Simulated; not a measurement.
Rocksalt CsBr, relaxed with r2SCAN, was run in a plane-wave code under altered settings. All numbers are computed, without spin polarisation but where a row says otherwise.

```
Cs Br
1.0
     0.00000    3.65696    3.65696
     3.65696    0.00000    3.65696
     3.65696    3.65696    0.00000
Cs Br
1 1
Direct
  0.00000 0.00000 0.00000
  0.50000 0.50000 0.50000
```

The base run's other keys:
```yaml
kpoints:
  mp_grid: { grid: [4, 4, 4] }
hamiltonian:
  xc: hse06
scf:
  occupations: { method: fixed }
  n_extra_bands: 4
```

It takes 11 iterations with 1917 plane waves at 420 eV and 8 k points, and leaves a mean stress of +0.18 GPa. The gap over this mesh is 5.468 eV. It ran on 4 threads of Arm Neoverse N1 (shared host).

Outcomes, with energy and stress as changes against the base:
```csv
setting,outcome,ΔF (meV/atom),Δ mean stress (GPa),gap on the mesh (eV),iterations,wall time
"PBE hybrid, exx coeff 1.0, omega 0.1 1/Å",converged,–,-0.6,10.473,19,20 s
"PBE hybrid, exx coeff 0.05, omega 0.3 1/Å",converged,–,+0.1,4.525,9,13 s
"PBE hybrid, exx coeff 0.4, omega 0.1 1/Å",converged,–,-0.1,6.713,14,16 s
scf.exx.ecutfock_ratio: 1,converged,0.0,0.0,5.468,11,11 s
basis.ecutwfc: 350,"converged, warned",+2.4,0.0,5.467,11,11 s
```
A dash marks a value that wasn't obtained or can't be compared. Stress is positive in compression. The base took 14 s.

- PBE hybrid, exx coeff 1.0, omega 0.1 1/Å. That is 100 % exact exchange, screened with ω = 0.1 1/Å, against HSE06's 25 % screened at 0.208 1/Å. The mean stress moves by -0.6 GPa and the gap on the mesh by +5.005 eV (to 10.473). Totals of different functionals aren't comparable. The program warns that on this mesh the truncation of the exchange isn't bounded, so part of the change can be an error of the mesh.
- PBE hybrid, exx coeff 0.05, omega 0.3 1/Å. That is 5 % exact exchange, screened with ω = 0.3 1/Å, against HSE06's 25 % screened at 0.208 1/Å. The mean stress moves by +0.1 GPa and the gap on the mesh by -0.942 eV (to 4.525). Totals of different functionals aren't comparable.
- PBE hybrid, exx coeff 0.4, omega 0.1 1/Å. That is 40 % exact exchange, screened with ω = 0.1 1/Å, against HSE06's 25 % screened at 0.208 1/Å. The mean stress moves by -0.1 GPa and the gap on the mesh by +1.245 eV (to 6.713). Totals of different functionals aren't comparable. The program warns that on this mesh the truncation of the exchange isn't bounded, so part of the change can be an error of the mesh.
- basis.ecutwfc: 350. 1459 plane waves in place of 1917. The free energy moves by +2.4 meV an atom, the mean stress by 0.0 GPa and the gap on the mesh by 0.000 eV (to 5.467). The basis is too small: these are errors of the cutoff. Warned: cutoff below recommended.

Within 1 meV an atom, 0.1 GPa and 0.005 eV of the base stay: scf.exx.ecutfock_ratio: 1.

Spin-orbit coupling is left out.

The program warns that its thresholds are loose for a hybrid's stress.

The meshes of the hybrids are coarse, so their gaps aren't converged to the digits shown.
